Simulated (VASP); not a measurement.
Write the native input for VASP 6.6.1 that does the following.

```yaml
Task: single point
Functional: LDA
Potentials_or_basis: VASP PAW LDA potentials, release 64 (Co, S)
Cutoff: 520 eV
k_mesh: 5 × 5 × 5
Occupations: gaussian, width 0.05 eV
Spin: collinear spin, antiferromagnetic start
Starting_moments: "[2.0, -2.0, 0.0, 0.0] μB"
Hubbard_terms: Co d U = 5 eV
Supercell_matrix: "[0, 1, 1, 1, 0, 1, 1, 1, 0]"
Further_INCAR_settings: ALGO = Normal; EDIFF = 1e-06; NBANDS = 27
```

The structure of CoS lies in POSCAR:

```
CoS
1.0
    0.0000000000      3.1097975700      3.1097975700
    3.1097975700      0.0000000000      3.1097975700
    3.1097975700      3.1097975700      0.0000000000
Co S
2 2
Direct
    0.0000000000      0.0000000000      0.0000000000
    0.5000000000      0.5000000000      0.5000000000
    0.2500000000      0.2500000000      0.2500000000
    0.7500000000      0.7500000000      0.7500000000
```

Measurements of this composition are mostly on another form, of space group No. 194.

One way to write it, as run:

INCAR

```
SYSTEM = CoS
  ALGO = Normal
  EDIFF = 1E-6
  ENCUT = 520
  ISIF = 2
  ISMEAR = 0
  ISPIN = 2
  LASPH = .True.
  LCHARG = .True.
  LDAU = .True.
  LDAUJ = 0 0
  LDAUL = 2 -1
  LDAUPRINT = 1
  LDAUTYPE = 2
  LDAUU = 5 0
  LELF = .True.
  LMAXMIX = 4
  LORBIT = 11
  LREAL = .False.
  LVHAR = .True.
  LWAVE = .False.
  MAGMOM = 2 -2 0 0
  NBANDS = 27
  NELM = 150
  PREC = Accurate
  SIGMA = 0.05
```

KPOINTS

```
k-points
0
Gamma
  5 5 5
  0 0 0
```

Potentials or basis: VASP PAW LDA potentials, release 64 (Co, S).

Run with:

```sh
$ cat potpaw_LDA.64/Co/POTCAR potpaw_LDA.64/S/POTCAR > POTCAR
$ mpirun -np 1 vasp_std > vasp.out
```

It gave:

```json
{
  "Pressure": "-12.1 GPa",
  "Band gap on the k mesh": "0.22 eV",
  "Net moment": "0.00 μB per cell",
  "Site moments": "Co +2.40, -2.40; S +0.00 μB",
  "Valence electrons inside the program's atomic spheres": "Co 7.74; S 3.67"
}
```

Caveat: an odd mesh through Γ misses points on the zone boundary, where band edges often lie.

Run time: 37 s on 1 thread of Intel(R) Xeon(R) 6975P-C (Granite Rapids), with other jobs on the host, peak memory 0.18 GiB.
